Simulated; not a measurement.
# Sb and Li on Mg(0001), bridge start, 2x2 cell: work function, bands and core levels, part 2 of 6

What would XPS and UPS show for Sb and Li on Mg(0001), bridge start, 2x2 cell?

DFT, PBE, plane-wave PAW, default files, scalar-relativistic (the session's first sound run).

So far, work function, upper face (eV): step 2 (the clean face) 3.76.

## 3. Relaxation

System of this step: LiMg16Sb. The cell holds 18 atoms: 1 Sb, 1 Li and 16 Mg. Its edges and angles: a = 6.380 Å, b = 6.380 Å, c = 24.835 Å, α = 90.0°, β = 90.0°, γ = 60.0°. It derives from Mg. How the cell was made: adsorbate; added: Sb; second: Li; site: bridge; coverage 0.25 monolayer; cell: 2x2; on one face. Regions: ad, 2 atoms (1 Sb and 1 Li); L1, 4 atoms (4 Mg); L2, 4 atoms (4 Mg); L3, 4 atoms (4 Mg); rest, 4 atoms (4 Mg). Vacuum lies along c.

Levels and vacuum steps follow bond lengths, so the atoms are relaxed first. 8 atoms are held to stand for the bulk. A dipole correction cancels the field between unlike faces.

The input, input.yaml:

```yaml
crystal:
  lattice:
    - [6.38, 0.0, 0.0]
    - [3.19, 5.5252420761, 0.0]
    - [0.0, 0.0, 24.835]
  atoms:
    - { symbol: Sb, position: [0.251897075, 0.0, 0.698006845] }
    - { symbol: Li, position: [0.75243648, 0.5, 0.69398027] }
    - { symbol: Mg, position: [0.0, 0.0, 0.61546205] }
    - { symbol: Mg, position: [0.5, 0.0, 0.61546205] }
    - { symbol: Mg, position: [0.0, 0.5, 0.61546205] }
    - { symbol: Mg, position: [0.5, 0.5, 0.61546205] }
    - { symbol: Mg, position: [0.833333333, 0.333333333, 0.510972418] }
    - { symbol: Mg, position: [0.333333333, 0.333333333, 0.510972418] }
    - { symbol: Mg, position: [0.833333333, 0.833333333, 0.510972418] }
    - { symbol: Mg, position: [0.333333333, 0.833333333, 0.510972418] }
    - { symbol: Mg, position: [0.0, 0.0, 0.406482786] }
    - { symbol: Mg, position: [0.5, 0.0, 0.406482786] }
    - { symbol: Mg, position: [0.0, 0.5, 0.406482786] }
    - { symbol: Mg, position: [0.5, 0.5, 0.406482786] }
    - { symbol: Mg, position: [0.833333333, 0.333333333, 0.301993155] }
    - { symbol: Mg, position: [0.333333333, 0.333333333, 0.301993155] }
    - { symbol: Mg, position: [0.833333333, 0.833333333, 0.301993155] }
    - { symbol: Mg, position: [0.333333333, 0.833333333, 0.301993155] }
kpoints:
  mp_grid: { grid: [6, 6, 1] }
scf:
  occupations: { method: fermi_dirac, width: 0.05 }
  n_extra_bands: 14
hamiltonian:
  xc: pbe
  pseudopotentials: { kind: paw }
output:
  forces: true
  write_potential: true
  volumetric_format: []
efield:
  axis: 3
  dipole_correction: true
relax:
  f_tol: 0.03
  max_steps: 45
  constraints: [{ sites: [10, 11, 12, 13, 14, 15, 16, 17] }]
```

The run is started by

```console
dft run input.yaml --threads 4 --pin off --max-ram 20480MiB --backend cpu --events-out ev --progress --plain --runs-dir out
```

Numbers of over 12 decimals in the logs are rounded to 6 here.

The program printed:

```text
[...]
Crystal: 18 atoms, lattice volume = 875.460 Å³
Basis set: ecut = 420 eV, 17255 PW (Γ), exchange–correlation on 90×90×360 points (8 copies of the dense FFT grid, shifted against one another)
Bands: 103, of which v1, the nominal top of the filled ones, is band 89 counted from 1 (88 counted from 0)
Symmetry: 1 space group operations
[...]
k-points: 20 of 36 (time reversal used)
[...]
SCF iter   1: F=—  HF=-37467.690769 eV  |F-HF|=—  |Δ(HF+E_count)|=         —  Δρ=1.17e-3  dr2=1.98e-1  ethr=1.77e-3  p=-0.022 e·Å  D=-4.55e-3 V/Å  ΔV_dip=0.11 eV  dr2_dipole=5.92e-2  V_vac-E_F(+/−)=3.90/3.79 eV  ⟨swp⟩=13.3  Hψ=10823  notcnv=0  defer=25
[...]
SCF iter   6: F=-37467.681596 eV  HF=-37467.681597 eV  |F-HF|=4.58e-8  |Δ(HF+E_count)|=   2.42e-6  Δρ=3.85e-6  dr2=4.79e-7  ethr=3.40e-9  p=-0.044 e·Å  D=-9.04e-3 V/Å  ΔV_dip=0.22 eV  dr2_dipole=1.32e-7  V_vac-E_F(+/−)=3.97/3.74 eV  ⟨swp⟩=10.1  Hψ=14909  notcnv=0
SCF 1 converged in 6 iterations: F = -37467.681596 eV  dr2 = 4.79e-7
[...]
relax step   1: F+E_penalty+E_count = -37467.68159646 eV  Δ(F+E_penalty+E_count) = +0.000e0 eV  max|allowed force component| = 1.504e0 eV/Å  Δτ_max = 0.0000 Å  (6 SCF iters, dr2 threshold 2.25e-5 eV, accepted)
[...]
SCF iter   5: F=-37468.145850 eV  HF=-37468.145881 eV  |F-HF|=3.06e-5  |Δ(HF+E_count)|=   9.53e-5  Δρ=4.29e-5  dr2=4.33e-5  ethr=5.62e-8  p=-0.026 e·Å  D=-5.46e-3 V/Å  ΔV_dip=0.14 eV  dr2_dipole=1.34e-7  V_vac-E_F(+/−)=3.87/3.74 eV  ⟨swp⟩=11.3  Hψ=17198  notcnv=0
SCF 2 converged in 5 iterations: F = -37468.145850 eV  dr2 = 4.33e-5
[...]
relax step   2: F+E_penalty+E_count = -37468.14585009 eV  Δ(F+E_penalty+E_count) = -4.643e-1 eV  max|allowed force component| = 6.522e-1 eV/Å  Δτ_max = 0.1901 Å  (5 SCF iters, dr2 threshold 1.00e-4 eV, accepted)
SCF iter   1: F=—  HF=-37468.257743 eV  |F-HF|=—  |Δ(HF+E_count)|=         —  Δρ=1.05e-3  dr2=1.93e-1  ethr=5.78e-4  p=-0.026 e·Å  D=-5.46e-3 V/Å  ΔV_dip=0.14 eV  dr2_dipole=1.07e-1  V_vac-E_F(+/−)=3.86/3.72 eV  ⟨swp⟩=4.2  Hψ=3964  notcnv=0  defer=59
[...]
SCF iter   5: F=-37468.256222 eV  HF=-37468.256223 eV  |F-HF|=1.12e-6  |Δ(HF+E_count)|=   1.64e-5  Δρ=1.25e-5  dr2=3.82e-6  ethr=1.49e-8  p=0.013 e·Å  D=2.68e-3 V/Å  ΔV_dip=-0.07 eV  dr2_dipole=7.10e-8  V_vac-E_F(+/−)=3.67/3.74 eV  ⟨swp⟩=12.6  Hψ=17127  notcnv=0
SCF 3 converged in 5 iterations: F = -37468.256222 eV  dr2 = 3.82e-6
relax step   3: F+E_penalty+E_count = -37468.25622222 eV  Δ(F+E_penalty+E_count) = -1.104e-1 eV  max|allowed force component| = 2.519e-1 eV/Å  Δτ_max = 0.1949 Å  (5 SCF iters, dr2 threshold 2.66e-5 eV, accepted)
[... from here on, the SCF cycles and remarks between the steps are left out ...]
relax step   4: F+E_penalty+E_count = -37468.29542939 eV  Δ(F+E_penalty+E_count) = -3.921e-2 eV  max|allowed force component| = 1.222e-1 eV/Å  Δτ_max = 0.1932 Å  (6 SCF iters, dr2 threshold 9.46e-6 eV, accepted)
relax step   5: F+E_penalty+E_count = -37468.32472266 eV  Δ(F+E_penalty+E_count) = -2.929e-2 eV  max|allowed force component| = 1.629e-1 eV/Å  Δτ_max = 0.1949 Å  (6 SCF iters, dr2 threshold 2.23e-6 eV, accepted)
relax step   6: F+E_penalty+E_count = -37468.36854961 eV  Δ(F+E_penalty+E_count) = -4.383e-2 eV  max|allowed force component| = 1.537e-1 eV/Å  Δτ_max = 0.1948 Å  (6 SCF iters, dr2 threshold 6.24e-6 eV, accepted)
relax step   7: F+E_penalty+E_count = -37468.42027640 eV  Δ(F+E_penalty+E_count) = -5.173e-2 eV  max|allowed force component| = 1.281e-1 eV/Å  Δτ_max = 0.1900 Å  (5 SCF iters, dr2 threshold 2.10e-5 eV, accepted)
relax step   8: F+E_penalty+E_count = -37468.46511192 eV  Δ(F+E_penalty+E_count) = -4.484e-2 eV  max|allowed force component| = 9.612e-2 eV/Å  Δτ_max = 0.2000 Å  (5 SCF iters, dr2 threshold 1.14e-5 eV, accepted)
relax step   9: F+E_penalty+E_count = -37468.48258769 eV  Δ(F+E_penalty+E_count) = -1.748e-2 eV  max|allowed force component| = 5.060e-2 eV/Å  Δτ_max = 0.2000 Å  (5 SCF iters, dr2 threshold 5.20e-6 eV, accepted)
relax step  10: F+E_penalty+E_count = -37468.48685794 eV  Δ(F+E_penalty+E_count) = -4.270e-3 eV  max|allowed force component| = 1.123e-1 eV/Å  Δτ_max = 0.1946 Å  (7 SCF iters, accepted)
relax step  11: F+E_penalty+E_count = -37468.48956845 eV  Δ(F+E_penalty+E_count) = -2.711e-3 eV  max|allowed force component| = 6.034e-3 eV/Å  Δτ_max = 0.0564 Å  (5 SCF iters, dr2 threshold 3.49e-6 eV, accepted)
relax step  12: F+E_penalty+E_count = -37468.48956867 eV  Δ(F+E_penalty+E_count) = -2.217e-7 eV  max|allowed force component| = 5.994e-3 eV/Å  Δτ_max = 0.0000 Å  (3 SCF iters, accepted)
SCF iter   1: F=—  HF=-37468.489782 eV  |F-HF|=—  |Δ(HF+E_count)|=         —  Δρ=1.77e-4  dr2=7.43e-4  ethr=8.41e-6  p=0.040 e·Å  D=8.35e-3 V/Å  ΔV_dip=-0.21 eV  dr2_dipole=1.63e-4  V_vac-E_F(+/−)=3.54/3.75 eV  ⟨swp⟩=3.1  Hψ=4662  notcnv=0  defer=68
[...]
SCF iter   6: F=-37468.489714 eV  HF=-37468.489714 eV  |F-HF|=1.28e-8  |Δ(HF+E_count)|=   3.37e-8  Δρ=9.13e-7  dr2=2.04e-8  ethr=5.62e-11  p=0.041 e·Å  D=8.39e-3 V/Å  ΔV_dip=-0.21 eV  dr2_dipole=2.04e-9  V_vac-E_F(+/−)=3.54/3.75 eV  ⟨swp⟩=10.2  Hψ=12373  notcnv=0
SCF 13 converged in 6 iterations: F = -37468.489714 eV  dr2 = 2.04e-8
relax step  13: F+E_penalty+E_count = -37468.48971358 eV  Δ(F+E_penalty+E_count) = -1.449e-4 eV  max|allowed force component| = 6.724e-3 eV/Å  Δτ_max = 0.0366 Å  (6 SCF iters, accepted)
NSCF: frozen V_eff on 20 k-points
[...]
SCF converged after 6 iterations
Free energy (F): -37468.489714 eV
[...]
Internal energy: -37468.410765 eV  (E = F + TS)
E sigma→0 (E₀):  -37468.450239 eV
Entropy (-TS):   -0.078948 eV (-4.386 meV/atom)
Fermi energy:    0.853019 eV
Dipole field:    D = 0.008415 V/Å  (p = 0.040712 e·Å, saw-weighted, corrected)
Work function:   Φ+ = 3.5365 eV   Φ− = 3.7455 eV
[...]
--- Forces (eV/Å), atoms counted from 1 ---
  atom   1  Sb    -0.00114444     0.00164004    -0.00589621
  atom   2  Li     0.00099884    -0.00112565     0.00045090
  atom   3  Mg     0.00556265    -0.00256712     0.00243277
  atom   4  Mg    -0.00567637    -0.00269131     0.00117011
  atom   5  Mg     0.00226911    -0.00101363     0.00012724
  atom   6  Mg    -0.00172029     0.00672388     0.00347007
  atom   7  Mg     0.00179470     0.00053474    -0.00003339
  atom   8  Mg    -0.00215359    -0.00108820    -0.00057366
  atom   9  Mg    -0.00254396    -0.00266826    -0.00004378
  atom  10  Mg     0.00266920     0.00044288     0.00149621
  atom  11  Mg    -0.02969159     0.00168124     0.01449259
  atom  12  Mg     0.03076263     0.01785119     0.06584375
  atom  13  Mg     0.01744860     0.01077075     0.12066173
  atom  14  Mg    -0.01370181    -0.02575897     0.01405686
  atom  15  Mg    -0.00197761    -0.00151341    -0.05355802
  atom  16  Mg    -0.00093527    -0.00148659    -0.05080631
  atom  17  Mg    -0.00145791     0.00012588    -0.05081554
  atom  18  Mg    -0.00049801     0.00014136    -0.06249840
  max |Σ_I F_I| component: 2.31e-5 eV/Å
--- Band table (eV; the first three rows and the last of 20) ---
  k-point 0: bands = [... 85 lower, -0.2858, -0.2659, -0.1889, -0.1285, 0.0174, 0.6172, 0.9753, 1.0911, ... 10 higher]
  k-point 1: bands = [... 85 lower, -0.0974, -0.0371, 0.0898, 0.3194, 0.5087, 0.8778, 1.1235, 1.1903, ... 10 higher]
  k-point 2: bands = [... 85 lower, 0.0873, 0.4103, 0.7102, 0.8048, 0.9711, 1.4090, 1.6595, 1.8842, ... 10 higher]
  k-point 19: bands = [... 85 lower, 0.1460, 0.2583, 0.5882, 0.9491, 1.6564, 1.6954, 2.2740, 2.4316, ... 10 higher]
--- Relaxed structure (13 steps of the walk, 13 accepted, 0 SCFs on fresh bases) ---
  F+E_penalty+E_count = -37468.48971358 eV   max|allowed force component| = 6.724e-3 eV/Å
  atoms:
    - { symbol: Sb, position: [0.320576, -0.180367, 0.703157] }
    - { symbol: Li, position: [0.804311, 0.308196, 0.714046] }
    - { symbol: Mg, position: [-0.00245361, 0.00546103, 0.613016] }
    - { symbol: Mg, position: [0.506196, 0.00648974, 0.621423] }
    - { symbol: Mg, position: [0.00314734, 0.503732, 0.614649] }
    - { symbol: Mg, position: [0.505194, 0.497704, 0.612814] }
    - { symbol: Mg, position: [0.834566, 0.334826, 0.509378] }
    - { symbol: Mg, position: [0.332720, 0.332028, 0.511742] }
    - { symbol: Mg, position: [0.831762, 0.833160, 0.511771] }
    - { symbol: Mg, position: [0.334019, 0.834423, 0.510009] }
    - { symbol: Mg, position: [0.0, 0.0, 0.406482786] }
    - { symbol: Mg, position: [0.5, 0.0, 0.406482786] }
    - { symbol: Mg, position: [2.7755575615628914e-17, 0.500000, 0.406482786] }
    - { symbol: Mg, position: [0.500000, 0.500000, 0.406482786] }
    - { symbol: Mg, position: [0.833333, 0.333333, 0.301993] }
    - { symbol: Mg, position: [0.333333, 0.333333, 0.301993] }
    - { symbol: Mg, position: [0.833333, 0.833333333, 0.301993] }
    - { symbol: Mg, position: [0.333333, 0.833333333, 0.301993] }
```

Wall time 7.5 min (4 threads of Arm Neoverse V1, shared host); peak memory 2.7 GiB; 30 min of CPU time.

The steps of the relaxation:

| step | energy less that of the first step (eV) | largest force component (eV/Å) |
| --- | --- | --- |
| 1 | 0.0000 | 1.5038 |
| 2 | -0.4643 | 0.6522 |
| 3 | -0.5746 | 0.2519 |
| 4 | -0.6138 | 0.1222 |
| 5 | -0.6431 | 0.1629 |
| 6 | -0.6870 | 0.1537 |
| 7 | -0.7387 | 0.1281 |
| 8 | -0.7835 | 0.0961 |
| 9 | -0.8010 | 0.0506 |
| 10 | -0.8053 | 0.1123 |
| 11 | -0.8080 | 0.0060 |
| 12 | -0.8080 | 0.0060 |
| 13 | -0.8081 | 0.0067 |

The atoms that moved most (Å):

| atom | dx | dy | dz | length |
| --- | --- | --- | --- | --- |
| Li2 | -0.281 | -1.060 | 0.498 | 1.204 |
| Sb1 | -0.137 | -0.997 | 0.128 | 1.014 |
| Mg4 | 0.060 | 0.036 | 0.148 | 0.164 |
| Mg6 | 0.026 | -0.013 | -0.066 | 0.072 |
| Mg3 | 0.002 | 0.030 | -0.061 | 0.068 |
| Mg5 | 0.032 | 0.021 | -0.020 | 0.043 |
| Mg7 | 0.013 | 0.008 | -0.040 | 0.042 |
| Mg10 | 0.008 | 0.006 | -0.024 | 0.026 |

The relaxed structure:

```cif
data_structure
_symmetry_space_group_name_H-M 'P 1'
_symmetry_Int_Tables_number 1
_cell_length_a 6.3800
_cell_length_b 6.3800
_cell_length_c 24.8350
_cell_angle_alpha 90.000
_cell_angle_beta 90.000
_cell_angle_gamma 60.000
_cell_volume 875.46
loop_
_atom_site_label
_atom_site_type_symbol
_atom_site_fract_x
_atom_site_fract_y
_atom_site_fract_z
_atom_site_occupancy
Sb1 Sb 0.32058 0.81963 0.70316 1
Li2 Li 0.80431 0.30820 0.71405 1
Mg3 Mg 0.99755 0.00546 0.61302 1
Mg4 Mg 0.50620 0.00649 0.62142 1
Mg5 Mg 0.00315 0.50373 0.61465 1
Mg6 Mg 0.50519 0.49770 0.61281 1
Mg7 Mg 0.83457 0.33483 0.50938 1
Mg8 Mg 0.33272 0.33203 0.51174 1
Mg9 Mg 0.83176 0.83316 0.51177 1
Mg10 Mg 0.33402 0.83442 0.51001 1
Mg11 Mg 0.00000 0.00000 0.40648 1
Mg12 Mg 0.50000 0.00000 0.40648 1
Mg13 Mg 0.00000 0.50000 0.40648 1
Mg14 Mg 0.50000 0.50000 0.40648 1
Mg15 Mg 0.83333 0.33333 0.30199 1
Mg16 Mg 0.33333 0.33333 0.30199 1
Mg17 Mg 0.83333 0.83333 0.30199 1
Mg18 Mg 0.33333 0.83333 0.30199 1
```

Numbers from this step:

* free energy: -37468.4897 eV
* energy at zero smearing: -37468.4502 eV
* smearing term TS: 0.07895 eV
* Fermi energy: 0.8530 eV
* symmetry operations: 1
* work function, upper face: 3.537 eV
* work function, lower face: 3.745 eV

The relaxation ends 45 meV an atom lower, with a largest force component of 0.0067 eV/Å on the free atoms. For the work function, upper face, step 2 gave 3.76 eV; this run, with 18 atoms, gives 3.54 eV (-6 %).

## 4. Bands by layer

This is the main run. States are solved along the surface zone's path and weighed by where they lie along the normal, since photoemission sees the top layers. The cell holds 4 small cells, so the bands are unfolded.

The input, input.yaml:

```yaml
crystal:
  lattice:
    - [6.38, 0.0, 0.0]
    - [3.19, 5.5252420761, 0.0]
    - [0.0, 0.0, 24.835]
  atoms:
    - { symbol: Sb, position: [0.3205756485, -0.1803667908, 0.7031570999] }
    - { symbol: Li, position: [0.8043109782, 0.3081962739, 0.714045718] }
    - { symbol: Mg, position: [-0.0024536118, 0.0054610316, 0.6130155392] }
    - { symbol: Mg, position: [0.506196006, 0.0064897353, 0.6214232779] }
    - { symbol: Mg, position: [0.0031473367, 0.5037316832, 0.6146494784] }
    - { symbol: Mg, position: [0.5051935789, 0.4977038857, 0.612813988] }
    - { symbol: Mg, position: [0.8345664785, 0.3348256232, 0.5093784368] }
    - { symbol: Mg, position: [0.3327198272, 0.3320275299, 0.5117421581] }
    - { symbol: Mg, position: [0.8317617131, 0.8331599183, 0.5117710971] }
    - { symbol: Mg, position: [0.3340193065, 0.8344233832, 0.5100091055] }
    - { symbol: Mg, position: [0.0, 0.0, 0.406482786] }
    - { symbol: Mg, position: [0.5, 0.0, 0.406482786] }
    - { symbol: Mg, position: [0.0, 0.5, 0.406482786] }
    - { symbol: Mg, position: [0.5, 0.5, 0.406482786] }
    - { symbol: Mg, position: [0.833333333, 0.333333333, 0.301993155] }
    - { symbol: Mg, position: [0.333333333, 0.333333333, 0.301993155] }
    - { symbol: Mg, position: [0.833333333, 0.833333333, 0.301993155] }
    - { symbol: Mg, position: [0.333333333, 0.833333333, 0.301993155] }
kpoints:
  mp_grid: { grid: [6, 6, 1] }
scf:
  occupations: { method: fermi_dirac, width: 0.05 }
  n_extra_bands: 25
hamiltonian:
  xc: pbe
  pseudopotentials: { kind: paw }
output:
  forces: true
  write_potential: true
  volumetric_format: []
  dos:
    projected:
      site_lists:
        adsorbate: [0, 1]
        layer_1: [2, 3, 4, 5]
        layer_2: [6, 7, 8, 9]
        layer_3: [10, 11, 12, 13]
        other_layers: [14, 15, 16, 17]
    de: 0.05
    e_range: [-30, 12]
    method: { smearing: { sigma: 0.15, scheme: gaussian } }
  eigenstates:
    kpoints:
      - [0.33333333, -0.33333333, 0.0]
      - [0.25, -0.375, 0.0]
      - [0.16666667, -0.41666667, 0.0]
      - [0.08333333, -0.45833333, 0.0]
      - [0.0, 0.5, 0.0]
      - [-0.08333333, 0.45833333, 0.0]
      # [... 29 more points ...]
      - [0.25, 0.5, 0.0]
      - [0.29166667, -0.41666667, 0.0]
    e_range: [-8.0, 4.0]
    unfold:
      supercell_matrix: [[2, 0, 0], [0, 2, 0], [0, 0, 1]]
      layers:
        axis: 3
        edges: [0.14093, 0.432363, 0.432463, 0.566231, 0.566331, 0.875107]
efield:
  axis: 3
  dipole_correction: true
```

The program printed:

```text
[...]
Crystal: 18 atoms, lattice volume = 875.460 Å³
Basis set: ecut = 420 eV, 17255 PW (Γ), exchange–correlation on 90×90×360 points (8 copies of the dense FFT grid, shifted against one another)
Bands: 114, of which v1, the nominal top of the filled ones, is band 89 counted from 1 (88 counted from 0)
Symmetry: 1 space group operations
[...]
k-points: 20 of 36 (time reversal used)
[...]
SCF iter   1: F=—  HF=-37468.500501 eV  |F-HF|=—  |Δ(HF+E_count)|=         —  Δρ=1.22e-3  dr2=1.18e-1  ethr=1.77e-3  p=0.079 e·Å  D=1.64e-2 V/Å  ΔV_dip=-0.41 eV  dr2_dipole=8.51e-3  V_vac-E_F(+/−)=3.40/3.81 eV  ⟨swp⟩=11.8  Hψ=11966  notcnv=0  defer=185
[...]
SCF iter   7: F=-37468.489714 eV  HF=-37468.489714 eV  |F-HF|=2.91e-8  |Δ(HF+E_count)|=   1.55e-7  Δρ=1.67e-6  dr2=5.21e-8  ethr=5.62e-11  p=0.041 e·Å  D=8.39e-3 V/Å  ΔV_dip=-0.21 eV  dr2_dipole=9.35e-9  V_vac-E_F(+/−)=3.54/3.75 eV  ⟨swp⟩=22.8  Hψ=17962  notcnv=0
SCF 1 converged in 7 iterations: F = -37468.489714 eV  dr2 = 5.21e-8
[...]
efield: sawtooth ramp at fractional position 0.9580 (kept from the solve that this one continues, or follows in the run), width 0.1000; the density the first Hamiltonian is built on has a dipole p = 0.041 e·Å; the dipole correction subtracts the counter field D = 8.39e-3 V/Å, which shifts the + side's vacuum level by -0.21 eV against the − side's; the planar-averaged density in the ramp window peaks in size at 9.6e-6 e/Å³
[...]
SCF converged after 7 iterations
Free energy (F): -37468.489714 eV
[...]
Internal energy: -37468.410765 eV  (E = F + TS)
E sigma→0 (E₀):  -37468.450240 eV
Entropy (-TS):   -0.078948 eV (-4.386 meV/atom)
Fermi energy:    0.854654 eV
Dipole field:    D = 0.008332 V/Å  (p = 0.040309 e·Å, saw-weighted, corrected)
Work function:   Φ+ = 3.5376 eV   Φ− = 3.7444 eV
[...]
--- Forces (eV/Å), atoms counted from 1 ---
  atom   1  Sb    -0.00116129     0.00163180    -0.00585256
  atom   2  Li     0.00099246    -0.00113034     0.00044855
  atom   3  Mg     0.00556313    -0.00255154     0.00241491
  atom   4  Mg    -0.00567280    -0.00268444     0.00114275
  atom   5  Mg     0.00226131    -0.00102249     0.00011548
  atom   6  Mg    -0.00171159     0.00671563     0.00344999
  atom   7  Mg     0.00179953     0.00054017    -0.00001980
  atom   8  Mg    -0.00215900    -0.00108955    -0.00056363
  atom   9  Mg    -0.00255035    -0.00267354    -0.00003795
  atom  10  Mg     0.00267428     0.00044353     0.00151945
  atom  11  Mg    -0.02968891     0.00168105     0.01450121
  atom  12  Mg     0.03075962     0.01784867     0.06585489
  atom  13  Mg     0.01744627     0.01077043     0.12068181
  atom  14  Mg    -0.01369990    -0.02575614     0.01406593
  atom  15  Mg    -0.00198206    -0.00151583    -0.05357598
  atom  16  Mg    -0.00093081    -0.00148842    -0.05082652
  atom  17  Mg    -0.00145740     0.00013054    -0.05083468
  atom  18  Mg    -0.00049836     0.00014089    -0.06250301
  max |Σ_I F_I| component: 1.92e-5 eV/Å
--- Band table (eV; the first three rows and the last of 20) ---
  k-point 0: bands = [... 85 lower, -0.2842, -0.2642, -0.1873, -0.1269, 0.0191, 0.6188, 0.9770, 1.0927, ... 21 higher]
  k-point 1: bands = [... 85 lower, -0.0958, -0.0355, 0.0915, 0.3210, 0.5103, 0.8794, 1.1251, 1.1919, ... 21 higher]
  k-point 2: bands = [... 85 lower, 0.0890, 0.4119, 0.7118, 0.8064, 0.9728, 1.4106, 1.6612, 1.8858, ... 21 higher]
  k-point 19: bands = [... 85 lower, 0.1477, 0.2599, 0.5898, 0.9507, 1.6580, 1.6971, 2.2756, 2.4333, ... 21 higher]
```

Elapsed: 3.6 min, on 4 threads; peak memory 4.1 GiB.

The column dr2 measures how far the density is from self-consistency, as an energy; F and HF (Harris–Foulkes) agree once it is small.

This step gave:

```
Fermi energy                                   : 0.8547 eV
share of occupied states in no projected shell : 0.1747 of the occupied states in the window
DOS at the Fermi level                         : 9.445 states/eV/cell
```

A(k,E), total over k along the path and E. Zero: Fermi level.

Values in eV⁻¹, 12 rows by 16 columns, each cell a mean:
```
1.60 1.70 2.18 0.93 0.79 1.24 1.39 1.36 1.12 0.84 1.49 1.00 1.16 1.27 1.98 1.52
2.11 2.38 1.90 0.68 0.71 0.64 0.71 0.65 0.62 0.83 1.27 1.23 1.27 1.33 1.58 2.12
1.72 2.14 0.81 0.47 0.52 0.79 0.82 0.83 0.71 0.42 0.97 1.54 1.09 1.11 1.66 1.77
2.95 1.51 0.69 0.55 0.43 0.33 0.34 0.33 0.37 0.54 0.68 1.29 1.47 1.47 1.43 2.61
2.25 0.97 0.67 0.63 0.64 0.62 0.53 0.59 0.64 0.67 0.70 1.18 1.34 1.48 2.10 2.75
0.79 1.13 0.77 0.73 0.55 0.55 0.65 0.59 0.54 0.61 0.70 1.07 2.36 2.55 1.90 0.64
0.23 1.00 0.92 0.61 0.74 0.83 0.81 0.81 0.80 0.62 0.78 1.09 1.12 0.70 0.34 0.20
0.10 0.35 1.08 0.82 0.67 0.33 0.30 0.31 0.44 0.81 0.88 0.96 0.15 0.12 0.11 0.10
0.05 0.07 0.57 1.05 0.68 0.81 0.83 0.83 0.75 0.80 1.05 0.22 0.07 0.06 0.05 0.05
0.03 0.04 0.09 0.65 1.07 0.87 0.73 0.78 0.95 1.03 0.33 0.06 0.04 0.04 0.03 0.03
0.02 0.02 0.03 0.08 0.50 0.93 1.03 1.00 0.83 0.23 0.06 0.03 0.03 0.02 0.02 0.02
0.01 0.01 0.02 0.03 0.06 0.14 0.24 0.20 0.10 0.04 0.02 0.02 0.02 0.01 0.01 0.01
```
Columns: k along the path (Å⁻¹) from 0 to 3.11; rows upwards: E (eV) from -7.7 to 3.7.

[end of part 2 of 6]

[Logs are printed without paths, hosts, clocks, repeated set-up lines and the standing remarks that a program may print on its own settings, such as how far it seeks lower states.]

[Hosts, paths, dates, database ids (printed as entryN), source tags and the programs' standing remarks are cut or masked in the printed files.]

[Maps of the electrostatic potential energy from the program leave out the sawtooth potential of an applied field or a dipole correction, so their vacuum need not be flat; work functions include it.]
